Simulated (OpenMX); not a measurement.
Runs of OpenMX 3.8.5 on GePd. It takes space group Pm-3m (No. 221, cubic). Conventional cell: a = 3.172 Å, b = 3.172 Å, c = 3.172 Å, α = 90.00°, β = 90.00°, γ = 90.00°. Ge (site symmetry m-3m) is surrounded by 8 Pd at 2.75 Å. Pd (site symmetry m-3m) is surrounded by 8 Ge at 2.75 Å. The cell was built by a generator and needn't be a form met in nature.

```csv
level,gap on the mesh (eV),pressure (GPa)
PBE+D3(BJ),none,-2.6
PBE,none,2.8
PBE+D4,none,(a)
PBE+D3,none,-1.7
```

Alike in all rows: task single point; potentials or basis OpenMX 2013 PBE set, Ge7.0-s3p2d2, Pd7.0-s3p2d2, grid cutoff 400 Ry; no spin polarisation; cell as given; k mesh 7 × 7 × 7; smearing fermi-dirac 0.05 eV.

Q: Estimate the missing entries.

A: (a) -1.4.

Caveats: the basis of atomic orbitals isn't converged, which shifts pressures, moduli and gaps; pairwise dispersion overbinds metals, which lowers pressure and volume (some runs).

A k mesh can miss the band edges, and the runs leave out spin-orbit coupling on Ge, Pd.

A gap of «none» marks a metal or a gap under the smearing width.

Not every run made on this cell is shown here.

Wall times with 2 atoms in the input: PBE single point, 2.7 min; PBE+D3(BJ) single point, 2.7 min; PBE+D4 single point, 2.7 min; PBE+D3 single point, 2.7 min. They ran on one thread of Intel Xeon 6975P-C (Granite Rapids). The times give a sense of scale, and aren't a controlled comparison. The hosts were shared with other jobs.
